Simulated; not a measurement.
Trial structures of HfZr4Ge3: starts and ends

Computed with DFT PBE, scalar-relativistic, plane waves, PAW. All cells share a 420 eV cutoff and Γ-centred k meshes spaced about 0.3 Å⁻¹ or finer (0.25 for metals, 2π included). No spin polarisation in the final relaxations.

Each guess was relaxed in cell and atoms at zero pressure, within the symmetry of its start. Temperature and zero-point effects are left out. Coordination counts Ge atoms around Hf and Zr (those within 1.25 times the shortest such distance or 1.15 times the sum of covalent radii; a plus sign parts nearer from farther groups; a slash parts the counts of unlike sites).

```csv
guess,made from,start group,V start (Å³/atom),end group,V end (Å³/atom),coordination at the end,gap on mesh (eV),E over the lowest end (meV/atom)
1,a cell proposed by chemical analogy,I4/mcm,17.3,I4/mcm,19.6,"Hf 4, Zr 6",0,39
2,a cell proposed by chemical analogy,P-31m,17.3,P-31m,19.8,"Hf 6, Zr 5/6",0,0
3,a cell proposed by chemical analogy,P6_322,17.3,P6_322,19.8,"Hf 6, Zr 5/6",0,0
4,a cell proposed by chemical analogy,P-6c2,17.3,?,?,?,?,?
5,a cell proposed by chemical analogy,I4/mcm,17.3,I4/mcm,19.7,"Hf 4+2, Zr 5",0,53
```

Guess 4 as it starts:

```
Zr Hf Ge
1.0
     7.70000    0.00000    0.00000
    -3.85000    6.66840    0.00000
     0.00000    0.00000    5.39000
Zr Hf Ge
8 2 6
Direct
  0.00000 0.24000 0.25000
  0.24000 0.00000 0.25000
  0.76000 0.76000 0.25000
  0.24000 0.24000 0.75000
  0.00000 0.76000 0.75000
  0.76000 0.00000 0.75000
  0.66667 0.33333 0.00000
  0.66667 0.33333 0.50000
  0.33333 0.66667 0.00000
  0.33333 0.66667 0.50000
  0.39500 0.39500 0.25000
  0.00000 0.60500 0.25000
  0.60500 0.00000 0.25000
  0.00000 0.39500 0.75000
  0.60500 0.60500 0.75000
  0.39500 0.00000 0.75000
```

Question: Fill in the missing row: what does this guess relax into, and where does it rank?

Answer: It ends in space group P-6c2 (No. 188), with a = 8.072 Å, c = 5.622 Å, 19.8 Å³/atom and no gap; its coordination is Hf 6, Zr 5/6. It lies 0 meV/atom over the lowest end, within the noise of guess 3 and within the noise of guess 2. Counting Ge atoms around Hf and Zr, this end and the lowest (guess 3) both have Hf 6, Zr 5/6.

```xyz
16
Lattice="8.0716 0.0000 0.0000 -4.0358 6.9902 0.0000 0.0000 0.0000 5.6219" Properties=species:S:1:pos:R:3 pbc="T T T"
Zr    7.0483    1.7711    1.4055
Zr    2.0455    0.0007    1.4055
Zr    3.0137    5.2184    1.4055
Zr    1.0234    1.7711    4.2164
Zr    5.0580    5.2184    4.2164
Zr    6.0261    0.0007    4.2164
Zr    4.0358    2.3301    0.0000
Zr    4.0358    2.3301    2.8109
Hf    0.0000    4.6602    0.0000
Hf    0.0000    4.6602    2.8109
Ge    1.5633    2.7250    1.4055
Ge   -2.4575    4.2739    1.4055
Ge    0.8943    6.9816    1.4055
Ge   -1.5633    2.7250    4.2164
Ge    2.4575    4.2739    4.2164
Ge   -0.8943    6.9816    4.2164
```

Formation energies are uncorrected and refer to the elements' standard structures at the same level.

Question: Is the lowest end bound against the elements?

Answer: Yes: its formation energy is −0.78 eV/atom. Whether it is stable depends on the other phases of the system, which aren't compared here.

For metals, differences of a few meV/atom aren't resolved. These runs have no spin–orbit coupling, which can matter for Hf. Cells relaxed within their symmetry can be saddle points. A lower structure may well exist outside this small set. Some candidate types were left out of the draw beforehand, so a known form may be missing.

Timing: 10 of the runs behind this (PBE cell relaxation; inputs of 16 atoms) took 83 s to 10 min of wall time each (median 3.9 min), on one thread of Intel Xeon Platinum 8488C (Sapphire Rapids). Launch command: `dft run input.yaml --threads 1 --pin off --max-ram 2560MiB --backend cpu --events-out ev --progress --plain --runs-dir out`. The hosts were shared with other jobs. The program was a development build.
